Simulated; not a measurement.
## Si(111) with SiCl3 on 25 % of the top atoms and H on the rest: bands and core levels

Aim: core-level components, unfolded bands and work function of Si(111) with SiCl3 on 25 % of the top atoms and H on the rest.

Program: an electronic-structure code. Level of theory: DFT, PBE, plane-wave PAW, default files, scalar-relativistic. Results are calculated unless marked as measured.

## 1. Starting point

The cell holds 35 atoms: 3 Cl, 25 Si and 7 H. Cell: a = 7.679 Å, b = 7.679 Å, c = 25.368 Å, α = 90.0°, β = 90.0°, γ = 60.0°. It derives from Si. How the cell was made: terminated face; group: SiCl3; share of top atoms: 0.25; rest: H; oxygen in back bonds: 0; lower face: H. Regions: ad, 7 atoms (1 Si, 3 Cl and 3 H); L1, 4 atoms (4 Si); L2, 4 atoms (4 Si); L3, 4 atoms (4 Si); mid, 4 atoms (4 Si); rest, 12 atoms (8 Si and 4 H). Vacuum lies along c.

## 2. Relaxing the atoms

The cut or typed positions aren't at rest, and spectra shift with geometry, so the relaxation comes first. 12 atoms are held to stand for the bulk. A dipole correction cancels the field between unlike faces.

Input file input.yaml:

```yaml
crystal:
  lattice:
    - [7.6791796437, 0.0, 0.0]
    - [3.8395898218, 6.6503646517, 0.0]
    - [0.0, 0.0, 25.3684769138]
  atoms:
    - { symbol: Cl, position: [5.7425e-05, 0.251710412, 0.724066998] }
    - { symbol: Cl, position: [0.748232874, 5.6001e-05, 0.724066998] }
    - { symbol: Cl, position: [0.251711836, 0.748233586, 0.724066998] }
    - { symbol: Si, position: [0.0, 0.0, 0.697076808] }
    - { symbol: H, position: [0.5, 0.0, 0.665541608] }
    - { symbol: H, position: [0.0, 0.5, 0.665541608] }
    - { symbol: H, position: [0.5, 0.5, 0.665541608] }
    - { symbol: Si, position: [0.0, 0.0, 0.611537577] }
    - { symbol: Si, position: [0.5, 0.0, 0.611537577] }
    - { symbol: Si, position: [0.0, 0.5, 0.611537577] }
    - { symbol: Si, position: [0.5, 0.5, 0.611537577] }
    - { symbol: Si, position: [0.833333333, 0.333333333, 0.580642818] }
    - { symbol: Si, position: [0.333333333, 0.333333333, 0.580642818] }
    - { symbol: Si, position: [0.833333333, 0.833333333, 0.580642818] }
    - { symbol: Si, position: [0.333333333, 0.833333333, 0.580642818] }
    - { symbol: Si, position: [0.833333333, 0.333333333, 0.48795854] }
    - { symbol: Si, position: [0.333333333, 0.333333333, 0.48795854] }
    - { symbol: Si, position: [0.833333333, 0.833333333, 0.48795854] }
    - { symbol: Si, position: [0.333333333, 0.833333333, 0.48795854] }
    - { symbol: Si, position: [0.166666667, 0.166666667, 0.45706378] }
    - { symbol: Si, position: [0.666666667, 0.166666667, 0.45706378] }
    - { symbol: Si, position: [0.166666667, 0.666666667, 0.45706378] }
    - { symbol: Si, position: [0.666666667, 0.666666667, 0.45706378] }
    - { symbol: Si, position: [0.166666667, 0.166666667, 0.364379502] }
    - { symbol: Si, position: [0.666666667, 0.166666667, 0.364379502] }
    - { symbol: Si, position: [0.166666667, 0.666666667, 0.364379502] }
    - { symbol: Si, position: [0.666666667, 0.666666667, 0.364379502] }
    - { symbol: Si, position: [0.0, 0.0, 0.333484743] }
    - { symbol: Si, position: [0.5, 0.0, 0.333484743] }
    - { symbol: Si, position: [0.0, 0.5, 0.333484743] }
    - { symbol: Si, position: [0.5, 0.5, 0.333484743] }
    - { symbol: H, position: [0.0, 0.0, 0.275933002] }
    - { symbol: H, position: [0.5, 0.0, 0.275933002] }
    - { symbol: H, position: [0.0, 0.5, 0.275933002] }
    - { symbol: H, position: [0.5, 0.5, 0.275933002] }
kpoints:
  mp_grid: { grid: [3, 3, 1] }
scf:
  occupations: { method: fermi_dirac, width: 0.02 }
  n_extra_bands: 25
hamiltonian:
  xc: pbe
  pseudopotentials: { kind: paw }
output:
  forces: true
  write_potential: true
  volumetric_format: []
efield:
  axis: 3
  dipole_correction: true
relax:
  f_tol: 0.03
  max_steps: 70
  constraints: [{ sites: [23, 24, 25, 26, 27, 28, 29, 30, 31, 32, 33, 34] }]
```

Launch:

```sh
$ dft run input.yaml --threads 4 --pin off --max-ram 11264MiB --backend cpu --events-out ev --progress --plain --runs-dir out
```

Numbers of over 12 decimals in the logs are rounded to 6 here.

Output:

```text
Warning: the atoms were moved onto the symmetric positions of the space group found under crystal.symmetry.tolerance 1.0e-5 (fractional; no operation is sought that the atoms, as they stand in a round, miss by more than twice it, and no atom is moved by as much as it), and the run uses the moved positions. Before a round's move an operation carried an atom to 1.81e-5 Å from where it should land, the largest such dist [...]
scf.n_extra_bands = 25 over 64 filled bands (N_el = 128.0): the run solves 89 bands
Engine: dft, aarch64-unknown-linux-gnu
Pseudopotentials: kind: paw
Pseudopotential: Cl, paw, valence charge 7, recommended cutoff 420 eV (normal), Cl.paw
Pseudopotential: Si, paw, valence charge 4, recommended cutoff 420 eV (normal), Si.paw
Pseudopotential: H, paw, valence charge 1, recommended cutoff 420 eV (normal), H.paw
Functional definition: PBE
  parameter kappa = 0.804
  parameter beta = 0.066725
  exchange = pbe_x(kappa = kappa, mu = beta*pi^2/3)
  correlation = pbe_c(beta = beta)
Crystal: 35 atoms, lattice volume = 1295.551 Å³
Basis set: ecut = 420 eV, 25279 PW (Γ), exchange–correlation on 108×108×360 points (8 copies of the dense FFT grid, shifted against one another)
Bands: 89, of which v1, the nominal top of the filled ones, is band 64 counted from 1 (63 counted from 0)
Symmetry: 3 space group operations
Space group: P3 (ITA 143), of the structure as read, at distance tolerance 1.1e-4 Å
k-points: 3 of 9 (time reversal used)
Non-local potential: Cl, projectors of the file, l = 0: 2, l = 1: 2, l = 2: 2
Non-local potential: Si, projectors of the file, l = 0: 2, l = 1: 2, l = 2: 2
Non-local potential: H, projectors of the file, l = 0: 2, l = 1: 1
PAW form: soft (Blöchl's): semilocal exchange-correlation on the pseudo side does not see the compensation charge
PAW one-centre angular grid: Cl, 110 points (default); XC on 64 Gauss nodes
PAW one-centre angular grid: Si, 110 points (default); XC on 64 Gauss nodes
PAW one-centre angular grid: H, 110 points (default); XC on 64 Gauss nodes
Initial density: superposition of atomic densities (neutral atoms: chi_scale 0, normalization atom), corrected by the library's trained network
Initial wavefunctions: pseudopotential atomic-orbital guess
Functional: x = pbe(κ = 0.804, μ = 0.219515), c = pbe(β = 0.066725)
SCF iter   1: F=—  HF=-19247.495320 eV  |F-HF|=—  |Δ(HF+E_count)|=         —  Δρ=1.94e-3  dr2=5.28e-1  ethr=1.77e-3  p=-0.147 e·Å  D=-2.06e-2 V/Å  ΔV_dip=0.52 eV  dr2_dipole=1.05e-2  V_vac-E_F(+/−)=4.25/3.73 eV  ⟨swp⟩=9.0  Hψ=1535  notcnv=0  defer=11
efield: sawtooth ramp at fractional position 0.9500 (placed from the atoms, in the widest stretch of the axis that holds none; the zero of the levels goes with the place), width 0.1000; the density the first Hamiltonian is built on has a dipole p = -0.147 e·Å; the dipole correction subtracts the counter field D = -2.06e-2 V/Å, which shifts the + side's vacuum level by +0.52 eV against the − side's; the planar-averaged density in the ramp window peaks in size at 8.2e-6 e/Å³
preconditioner: auto → Resta (q_TF=auto, 1.855 Å⁻¹)  ε∞=3.0  [insulator: Δε(μ)=1.135 eV  Ē_g=7.959 eV  σ=0.020 eV  W_gap=1.00  n_scr=134 (ndim 8)  ℏωp=11.4 eV  f_vac=0.477  D(μ)=0.00/eV (n_scr^D=0)  ε∞_Penn≈3.0  vacuum switching on, ρ_ref=4.6e-3 e/Å³]
SCF iter   2: F=—  HF=-19247.420492 eV  |F-HF|=—  |Δ(HF+E_count)|=   7.48e-2  Δρ=8.28e-4  dr2=3.22e-2  ethr=4.13e-4  p=-0.082 e·Å  D=-1.14e-2 V/Å  ΔV_dip=0.29 eV  dr2_dipole=6.60e-3  V_vac-E_F(+/−)=4.49/4.20 eV  ⟨swp⟩=3.7  Hψ=375  notcnv=0  defer=55
SCF iter   3: F=—  HF=-19247.417621 eV  |F-HF|=—  |Δ(HF+E_count)|=   2.87e-3  Δρ=3.99e-4  dr2=4.58e-3  ethr=2.52e-5  p=-0.122 e·Å  D=-1.71e-2 V/Å  ΔV_dip=0.43 eV  dr2_dipole=5.64e-4  V_vac-E_F(+/−)=4.54/4.10 eV  ⟨swp⟩=3.0  Hψ=332  notcnv=0  defer=55
SCF iter   4: F=—  HF=-19247.418408 eV  |F-HF|=—  |Δ(HF+E_count)|=   7.87e-4  Δρ=2.11e-4  dr2=1.81e-3  ethr=3.58e-6  p=-0.105 e·Å  D=-1.47e-2 V/Å  ΔV_dip=0.37 eV  dr2_dipole=4.00e-4  V_vac-E_F(+/−)=4.52/4.15 eV  ⟨swp⟩=2.0  Hψ=391  notcnv=0  defer=55
SCF iter   5: F=—  HF=-19247.418604 eV  |F-HF|=—  |Δ(HF+E_count)|=   1.96e-4  Δρ=5.30e-5  dr2=5.14e-5  ethr=1.42e-6  p=-0.113 e·Å  D=-1.57e-2 V/Å  ΔV_dip=0.40 eV  dr2_dipole=1.78e-6  V_vac-E_F(+/−)=4.56/4.16 eV  ⟨swp⟩=2.3  Hψ=394  notcnv=0  defer=55
SCF iter   6: F=-19247.418635 eV  HF=-19247.418633 eV  |F-HF|=2.52e-6  |Δ(HF+E_count)|=   2.90e-5  Δρ=1.64e-5  dr2=5.50e-6  ethr=1.76e-8  p=-0.112 e·Å  D=-1.56e-2 V/Å  ΔV_dip=0.40 eV  dr2_dipole=1.29e-8  V_vac-E_F(+/−)=4.56/4.17 eV  ⟨swp⟩=12.0  Hψ=2527  notcnv=0
SCF 1 converged in 6 iterations: F = -19247.418635 eV  dr2 = 5.50e-6
  greatest PAW one-centre occupation: 0.912 electrons in one spin orbital (limit 2), on the Cl atom at site 2 (counted from 0), in its partial waves of l = 0
relax step   1: F+E_penalty+E_count = -19247.41863545 eV  Δ(F+E_penalty+E_count) = +0.000e0 eV  max|allowed force component| = 2.889e0 eV/Å  Δτ_max = 0.0000 Å  (6 SCF iters, dr2 threshold 2.25e-5 eV, accepted)
Initial density: handed on by an earlier stage of this run
Initial wavefunctions: those handed on with the density
iter 1 solved again at ethr=2.13e-4 eV; its pass at ethr=3.10e-3 eV (dr2=2.73e-1 eV) is discarded
SCF iter   1: F=—  HF=-19248.273069 eV  |F-HF|=—  |Δ(HF+E_count)|=         —  Δρ=4.83e-3  dr2=2.74e-1  ethr=2.13e-4  p=-0.112 e·Å  D=-1.56e-2 V/Å  ΔV_dip=0.40 eV  dr2_dipole=1.48e-3  V_vac-E_F(+/−)=4.59/4.19 eV  ⟨swp⟩=3.3  Hψ=984  notcnv=0  defer=46
efield: sawtooth ramp at fractional position 0.9500 (handed on by an earlier solve), width 0.1000; the density the first Hamiltonian is built on has a dipole p = -0.112 e·Å; the dipole correction subtracts the counter field D = -1.56e-2 V/Å, which shifts the + side's vacuum level by +0.40 eV against the − side's; the planar-averaged density in the ramp window peaks in size at 2.4e-6 e/Å³
preconditioner: auto → Resta (q_TF=auto, 1.855 Å⁻¹)  ε∞=3.1  [insulator: Δε(μ)=1.087 eV  Ē_g=7.927 eV  σ=0.020 eV  W_gap=1.00  n_scr=134 (ndim 8)  ℏωp=11.4 eV  f_vac=0.471  D(μ)=0.00/eV (n_scr^D=0)  ε∞_Penn≈3.1  vacuum switching on, ρ_ref=4.6e-3 e/Å³]
SCF iter   2: F=—  HF=-19248.212126 eV  |F-HF|=—  |Δ(HF+E_count)|=   6.09e-2  Δρ=2.32e-3  dr2=4.98e-2  ethr=2.13e-4  p=-0.146 e·Å  D=-2.04e-2 V/Å  ΔV_dip=0.52 eV  dr2_dipole=4.96e-3  V_vac-E_F(+/−)=4.73/4.22 eV  ⟨swp⟩=2.7  Hψ=372  notcnv=0  defer=46
[...]
SCF iter   3: F=—  HF=-19248.492074 eV  |F-HF|=—  |Δ(HF+E_count)|=   1.82e-7  Δρ=1.94e-6  dr2=2.02e-7  ethr=2.69e-10  p=-0.201 e·Å  D=-2.81e-2 V/Å  ΔV_dip=0.71 eV  dr2_dipole=7.44e-8  V_vac-E_F(+/−)=4.84/4.13 eV  ⟨swp⟩=2.0  Hψ=330  notcnv=0  defer=55
SCF iter   4: F=-19248.492074 eV  HF=-19248.492074 eV  |F-HF|=3.80e-8  |Δ(HF+E_count)|=   7.16e-9  Δρ=6.71e-7  dr2=3.52e-8  ethr=7.81e-11  p=-0.202 e·Å  D=-2.81e-2 V/Å  ΔV_dip=0.71 eV  dr2_dipole=1.00e-8  V_vac-E_F(+/−)=4.84/4.13 eV  ⟨swp⟩=8.0  Hψ=1724  notcnv=0
SCF 17 converged in 4 iterations: F = -19248.492074 eV  dr2 = 3.52e-8
relax step  17: F+E_penalty+E_count = -19248.49207361 eV  Δ(F+E_penalty+E_count) = -1.366e-7 eV  max|allowed force component| = 5.085e-3 eV/Å  Δτ_max = 0.0000 Å  (4 SCF iters, accepted)
NSCF: frozen V_eff on 3 k-points
the band table was solved once a step of the walk had ended and its energy, with any forces and stress, was formed, with the checks that follow a solve (1764 applications of the Hamiltonian). They found nothing against the state; the energy, forces and stress were not computed again (output.eigenvalues in the input reference)
WARN: The output density's exchange-correlation potential varies sharply where the density is thin. Do not read a vacuum level from v_tot or v_xc, or from such a field of the output density. On a cell that repeats whose density bears no net charge and no dipole along the vacuum's axis use v_es (v_loc + v_h of the components); under efield.dipole_correction with no amplitude use v_es + v_field, which holds any externa [...]
SCF converged after 4 iterations
Free energy (F): -19248.492074 eV
Harris-Foulkes:  -19248.492074 eV  (|F-HF|=3.80e-8)
Internal energy: -19248.492074 eV  (E = F + TS)
E sigma→0 (E₀):  -19248.492074 eV
Fermi energy:    0.428839 eV
Dipole field:    D = -0.028095 V/Å  (p = -0.201150 e·Å, saw-weighted, corrected)
Work function:   Φ+ = 4.8402 eV   Φ− = 4.1275 eV
Levels:          The Fermi level and band energies are counted from a zero that moves with the ramp; work functions are not
--- Per-component energies (eV) ---
  E_band       = -701.630673
  E_kinetic    = 1587.610276
  E_local      = -32123.803133  (includes V_loc(G=0)·N_el)
  E_nonlocal   = 745.352006
  E_hartree    = 15378.406673
  E_xc         = -1761.212044
  E_vxc        = -1611.700411  (∫ρ·V_xc dr)
  E_paw        = -14802.189327  (= ΣΔE_a)
  E_vpaw       = -57.987302  (= ΣTr[D̂ρ^β])
  E_aug_tail   = -0.008309  (compensation charges beyond the density's cutoff)
  E_efield     = 0.002826  (sawtooth field / dipole correction)
  E_vefield    = 2.071386  (∫n·V_field dr)
  E_ewald      = 11727.348959
  E_smearing   = -0.000000  (= −TS)
  E_closure    = 0.000000  (closes the sum)
  Σ components = -19248.492074   (vs F -19248.492074, Δ=0.00e0)
--- Forces (eV/Å), atoms counted from 1 ---
  atom   1  Cl     0.00214848    -0.00146438    -0.00003107
  atom   2  Cl     0.00019395     0.00259283    -0.00003107
  atom   3  Cl    -0.00234243    -0.00112844    -0.00003107
  atom   4  Si     0.00000000     0.00000000    -0.00004959
  atom   5  H      0.00027830     0.00089726     0.00107300
  atom   6  H      0.00063790    -0.00068965     0.00107300
  atom   7  H     -0.00091620    -0.00020761     0.00107300
  atom   8  Si    -0.00000000    -0.00000000    -0.00200853
  atom   9  Si     0.00029650    -0.00111494    -0.00142220
  atom  10  Si    -0.00111381     0.00030069    -0.00142220
  atom  11  Si     0.00081731     0.00081425    -0.00142220
  atom  12  Si     0.00059428    -0.00508475     0.00011164
  atom  13  Si     0.00000000     0.00000000    -0.00397094
  atom  14  Si     0.00410638     0.00305704     0.00011164
  atom  15  Si    -0.00470066     0.00202771     0.00011164
  atom  16  Si    -0.00013903     0.00228221     0.00079868
  atom  17  Si    -0.00000000    -0.00000000     0.00066969
  atom  18  Si    -0.00190693    -0.00126151     0.00079868
  atom  19  Si     0.00204597    -0.00102070     0.00079868
  atom  20  Si     0.00093937     0.00134520     0.00017480
  atom  21  Si    -0.00163466     0.00014092     0.00017480
  atom  22  Si     0.00069529    -0.00148612     0.00017480
  atom  23  Si     0.00000000     0.00000000    -0.00336884
  atom  24  Si     0.00887471     0.00398348    -0.09478748
  atom  25  Si    -0.00788715     0.00569398    -0.09478748
  atom  26  Si    -0.00098756    -0.00967746    -0.09478748
  atom  27  Si    -0.00000000    -0.00000000    -0.00236923
  atom  28  Si     0.00000000     0.00000000     0.85624299
  atom  29  Si    -0.00042859     0.01005461     0.84881667
  atom  30  Si     0.00892184    -0.00465614     0.84881667
  atom  31  Si    -0.00849325    -0.00539847     0.84881667
  atom  32  H     -0.00000000     0.00000000    -0.77616999
  atom  33  H      0.00032575    -0.00543833    -0.77775805
  atom  34  H     -0.00487261     0.00243706    -0.77775805
  atom  35  H      0.00454686     0.00300128    -0.77775805
  max |Σ_I F_I| component: 9.65e-5 eV/Å
--- Band table (eV) ---
  k-point 0: bands = [... 60 lower, -0.5801, -0.5801, -0.1355, -0.1355, 1.0013, 1.0013, 1.0014, 1.5141, ... 21 higher]
  k-point 1: bands = [... 60 lower, -1.2817, -1.1739, -1.0768, -0.5343, 1.1410, 1.7631, 1.8129, 1.8203, ... 21 higher]
  k-point 2: bands = [... 60 lower, -2.0420, -1.2878, -1.2601, -1.2245, 2.2148, 2.2557, 2.2574, 2.4410, ... 21 higher]
--- Relaxed structure (17 steps of the walk, 16 accepted, 0 SCFs on fresh bases) ---
  F+E_penalty+E_count = -19248.49207361 eV   max|allowed force component| = 5.085e-3 eV/Å
  atoms:
    - { symbol: Cl, position: [0.140738, 0.146080, 0.739185] }
    - { symbol: Cl, position: [0.713183, 0.140738, 0.739185] }
    - { symbol: Cl, position: [0.146080, 0.713183, 0.739185] }
    - { symbol: Si, position: [3.40392968070486e-17, -1.6998294600319667e-17, 0.708220] }
    - { symbol: H, position: [0.503382, -0.00779262, 0.671059] }
    - { symbol: H, position: [-0.00779262, 0.504410, 0.671059] }
    - { symbol: H, position: [0.504410, 0.503382, 0.671059] }
    - { symbol: Si, position: [2.995325656621418e-17, -1.4955274479889153e-17, 0.614325] }
    - { symbol: Si, position: [0.500313, -0.000979687, 0.612129] }
    - { symbol: Si, position: [-0.000979687, 0.500666, 0.612129] }
    - { symbol: Si, position: [0.500666, 0.500313, 0.612129] }
    - { symbol: Si, position: [0.833650, 0.332969, 0.582001] }
    - { symbol: Si, position: [0.333333, 0.333333, 0.582502] }
    - { symbol: Si, position: [0.833380, 0.833650, 0.582001] }
    - { symbol: Si, position: [0.332969, 0.833380, 0.582001] }
    - { symbol: Si, position: [0.834170, 0.331851, 0.488868] }
    - { symbol: Si, position: [0.333333, 0.333333, 0.489280] }
    - { symbol: Si, position: [0.833980, 0.834170, 0.488868] }
    - { symbol: Si, position: [0.331851, 0.833980, 0.488868] }
    - { symbol: Si, position: [0.167001, 0.166839, 0.457331] }
    - { symbol: Si, position: [0.666160, 0.167001, 0.457331] }
    - { symbol: Si, position: [0.166839, 0.666160, 0.457331] }
    - { symbol: Si, position: [0.666667, 0.666667, 0.457869] }
    - { symbol: Si, position: [0.166667, 0.166667, 0.364380] }
    - { symbol: Si, position: [0.666667, 0.166667, 0.364380] }
    - { symbol: Si, position: [0.166667, 0.666667, 0.364380] }
    - { symbol: Si, position: [0.666667, 0.666667, 0.364380] }
    - { symbol: Si, position: [2.8590008947792806e-17, -1.4273650670674027e-17, 0.333484743] }
    - { symbol: Si, position: [0.500000, -1.4273650670674027e-17, 0.333484743] }
    - { symbol: Si, position: [0.0, 0.500000, 0.333484743] }
    - { symbol: Si, position: [0.500000, 0.500000, 0.333484743] }
    - { symbol: H, position: [2.8590008947792806e-17, -1.4273650670674027e-17, 0.275933] }
    - { symbol: H, position: [0.500000, -1.4273650670674027e-17, 0.275933] }
    - { symbol: H, position: [0.0, 0.500000, 0.275933] }
    - { symbol: H, position: [0.500000, 0.500000, 0.275933] }
```

Run time: 2 min. Hardware: 4 threads of Arm Neoverse V2, shared host; peak memory 2 GiB.

Relaxation path:

```tsv
step	energy less that of the first step (eV)	largest force component (eV/Å)
1	0.0000	2.8890
2	-0.7824	1.0333
3	-0.9730	0.5323
4	-0.9677	0.8412
5	-0.9968	0.0326
6	-0.9976	0.0138
7	-0.9980	0.0273
8	-1.0013	0.0756
9	-1.0047	0.3063
10	-1.0140	0.4073
11	-1.0499	0.0566
12	-1.0499	0.0568
13	-1.0649	0.0384
14	-1.0671	0.2284
15	-1.0719	0.1621
16	-1.0734	0.0051
17	-1.0734	0.0051
```

Relaxation step 4 was tried and not accepted.

The run keeps the 3 symmetry operations that it works with, so distortions that break them were not tested.

The atoms that moved most (Å):

```tsv
atom	dx	dy	dz	length
Cl3	-0.946	-0.233	0.384	1.047
Cl2	0.271	0.936	0.384	1.047
Cl1	0.675	-0.702	0.384	1.047
Si4	0.000	0.000	0.283	0.283
H7	0.047	0.022	0.140	0.149
H5	-0.004	-0.052	0.140	0.149
H6	-0.043	0.029	0.140	0.149
Si8	0.000	0.000	0.071	0.071
```

Numbers from this step:

```
free energy                                                         : -19248.4921 eV
Fermi energy                                                        : 0.4288 eV
symmetry operations                                                 : 3
gap on the k-mesh                                                   : 1.137 eV
ionisation potential, upper face                                    : 5.405 eV
upper vacuum level less the lowest empty level (Kohn–Sham affinity) : 4.268 eV
ionisation potential, lower face                                    : 4.691 eV
```

The relaxation ends 31 meV an atom lower, with a largest force component of 0.0051 eV/Å on the free atoms.

(Part 1 of 3 ends here.)

[Logs are printed without paths, hosts, clocks, repeated set-up lines and the standing remarks that a program may print on its own settings, such as how far it seeks lower states.]

[Hosts, paths, dates, database ids (printed as entryN), source tags and the programs' standing remarks are cut or masked in the printed files.]

[Maps of the electrostatic potential energy from the program leave out the sawtooth potential of an applied field or a dipole correction, so their vacuum need not be flat; work functions include it.]
